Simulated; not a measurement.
## MgZn2O3 and its competing phases

Computed with DFT PBE, scalar-relativistic, plane waves, PAW. All cells share a 420 eV cutoff and Γ-centred k meshes spaced about 0.3 Å⁻¹ or finer (0.25 for metals, 2π included). No spin polarisation.

The zero of energy is the elements' standard structures at the same level (O₂ as a molecule); no fitted shifts are applied.

Temperature and zero-point effects are left out.

The competitors are the elements and 18 reference phases of this chemical system (from databases or known types, among them Mg15Zn, Mg2Zn, Mg2Zn11, Mg2ZnO3, Mg3Zn, Mg3ZnO4, Mg5Zn, MgO), relaxed at the same level; some compounds that the part of the Crystallography Open Database at hand lists (Mg21Zn25, Mg4Zn7) aren't among them, so the margin is a lower bound.

The candidate was reached from: a cell proposed by chemical analogy.

```
Mg Zn O
1.0
     4.92358   -2.84268    0.00000
     4.92358    2.84268    0.00000
     0.00000    0.00000    5.26207
Mg Zn O
2 4 6
Cartesian
  4.9236 -0.9582 2.6252
  4.9236 0.9582 5.2562
  3.2826 -1.8878 0.0081
  3.2826 1.8878 2.6391
  6.5646 1.8878 2.6391
  6.5646 -1.8878 0.0081
  3.2919 -1.8962 3.2574
  3.2919 1.8962 0.6264
  6.5553 1.8962 0.6264
  6.5553 -1.8962 3.2574
  4.9236 -0.9256 0.6313
  4.9236 0.9256 3.2623
```

The lowest competing mixture at this composition:

```json
{"phase": "MgO", "space group": "Fm-3m (No. 225)", "source": "Materials Project", "share of atoms": "0.3333", "ΔE_f (eV/atom)": "-2.685"}
{"phase": "ZnO", "space group": "P6_3mc (No. 186)", "source": "COD", "share of atoms": "0.6667", "ΔE_f (eV/atom)": "-1.424"}
```

Question: What are the hull's energy here, the candidate's formation energy and its margin?

Answer: The hull lies at -1.844 eV/atom, the weighted sum of the last column. The candidate has -1.828 eV/atom, which is at least 16 meV/atom above it. The candidate matches no cell in the subsets of the Crystallography Open Database and the Materials Project at hand. Phonons aren't part of this comparison.
